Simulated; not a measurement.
Method: DFT PBE, scalar-relativistic, plane waves, PAW. All cells share a 420 eV cutoff and Γ-centred k meshes spaced about 0.3 Å⁻¹ or finer (0.25 for metals, 2π included). No spin polarisation.

All energies are static (0 K, no zero-point motion).

Compare these two cells of Ta₅AlB₂, each relaxed at this level.

1. Space group I4/mcm (No. 140), tetragonal, a = 6.295 Å, c = 11.766 Å. Ta on a site of symmetry m has 3 B at 2.43–2.47 Å, 2 Al at 2.70 Å and 11 Ta at 2.83–3.43 Å; Ta on a site of symmetry 4/m has 4 B at 2.51 Å, 8 Ta at 2.83 Å and 2 Al at 2.94 Å; Al is surrounded by 8 Ta at 2.70 Å and 2 Ta at 2.94 Å; B has 1 B at 2.14 Å and 8 Ta at 2.43–2.51 Å.

2. Space group P-3m1 (No. 164), trigonal, a = 3.147 Å, c = 14.634 Å. Ta on a site of symmetry 3m has 3 B at 2.24 Å and 12 Ta at 3.03–3.15 Å; Ta on a second site of symmetry 3m is surrounded by 3 B at 2.21 Å, 3 Al at 2.95 Å and 9 Ta at 3.14–3.15 Å; Ta on a site of symmetry -3m has 12 Ta at 3.03–3.15 Å; around Al lie 6 Ta at 2.95 Å, 6 Al at 3.15 Å and 2 B at 3.58 Å; around B lie 6 Ta at 2.21–2.24 Å, 6 B at 3.15 Å and 1 Al at 3.58 Å.

Question: Which would you expect to be lower, and how large is the difference?

Answer: Cell 1 is lower, by 254 meV/atom. Cell 1 has space group I4/mcm (No. 140), 14.6 Å³/atom and no gap on its mesh; cell 2 has space group P-3m1 (No. 164), 15.7 Å³/atom and no gap. Counting Al or Ta atoms around B (for each partner element, those within 1.25 times its shortest distance or 1.15 times the sum of covalent radii, where it is the nearest in units of that sum or under 1.3), cell 1 has B 8 and cell 2 has B 6. The denser one is the lower, and pressure would at first widen the difference. Both come from trial cells of a structure search.

These runs have no spin–orbit coupling, which can matter for Ta. With atoms moved at random, cell 1 came back. Cell 2 had no clear such test and can be a saddle point.

Wall-clock times, where recorded: PBE cell relaxation (2 runs, 8 to 16 atoms), 23 s to 2.2 min each on one thread; PBE phonon run, 33 min on 3 threads. They ran on AMD EPYC 9R45 (Zen 5). Launch command of the longest: `dft run input.yaml --threads 3 --pin off --max-ram 7680MiB --backend cpu --events-out ev --progress --plain --runs-dir out`. The times give a sense of scale, and aren't a controlled comparison. The hosts were shared, and the program was a development build.
